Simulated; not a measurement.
Structure optimisation: tantalum, simple cubic

Level of theory: DFT, BLYP, plane waves (420 eV) with PAW, scalar-relativistic. The PAW files were generated under PBE, with cores re-solved for the functional.

k-point mesh 12×12×12, Fermi-Dirac smearing 0.1 eV, no spin polarisation. Cell and atoms relax.

Starting structure:

```xyz
1
Lattice="2.6920 0.0000 0.0000 0.0000 2.6920 0.0000 0.0000 0.0000 2.6920" Properties=species:S:1:pos:R:3 pbc="T T T"
Ta    0.0000    0.0000    0.0000
```

**Question.** The pressure at the start is 15.0 GPa. By how much does the volume change?

**Answer.** From 19.51 to 21.44 Å³ per atom, 9.9 %. The final cell has a = 2.778 Å.

**Question.** How much energy does the relaxation gain?

**Answer.** 83.9 meV per atom.

Path of the relaxation (the plane waves are chosen anew near the end, which can shift the energy a little):

```tsv
step	E − E(final) (meV/atom)	V (Å³/atom)	P (GPa)	max force (eV/Å)
0	83.92	19.508	15.04	0.000
1	20.89	22.503	-5.80	0.000
2	1.03	21.581	-0.86	0.000
3	0.62	21.444	-0.03	0.000
4	0.00	21.444	0.00	0.000
```

Cost: the BLYP relaxation behind this needed 2.1 s of wall time on 2 threads of Intel Xeon Platinum 8488C (Sapphire Rapids). The host was shared with other jobs. The program was a development build.
